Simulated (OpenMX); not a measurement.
Runs of OpenMX 3.8.5 on TiO. It takes space group P4/mmm (No. 123, tetragonal). The conventional cell has a = 3.009 Å, b = 3.009 Å, c = 3.680 Å, α = 90.00°, β = 90.00°, γ = 90.00°. Ti (site symmetry 4/mmm) has 2 O at 1.84 Å as nearest neighbours. O (site symmetry 4/mmm) is surrounded by 2 Ti at 1.84 Å. The cell was built by a generator and needn't be a form met in nature.

| level | gap on the mesh (eV) | pressure (GPa) |
| --- | --- | --- |
| PBE+D3(BJ) | none | -2.5 |
| PBE+D3 | none | (a) |
| PBE | none | 0.0 |
| PBE+D4 | none | -1.8 |

Alike in all rows: task single point; potentials or basis OpenMX 2013 PBE set, Ti7.0-s3p2d2, O6.0-s2p2d1, grid cutoff 400 Ry; no spin polarisation; cell as given; k mesh 7 × 7 × 5; smearing fermi-dirac 0.05 eV.

Fill in the values left out.

(a) -1.7.

Caveats: the basis of atomic orbitals isn't converged, which shifts pressures, moduli and gaps; semilocal functionals often make such compounds metallic where correlation or magnetic order opens a gap, which also shifts bond lengths; pairwise dispersion overbinds metals, which lowers pressure and volume (some runs).

A gap of «none» marks a metal or a gap under the smearing width.

Wall time of the runs with 2 atoms in the input: PBE single point, 52 s; PBE+D3(BJ) single point, 52 s; PBE+D3 single point, 52 s; PBE+D4 single point, 52 s. They ran on one thread of Arm Neoverse V1. This isn't a like-for-like benchmark. The hosts were shared, so the times are rough.
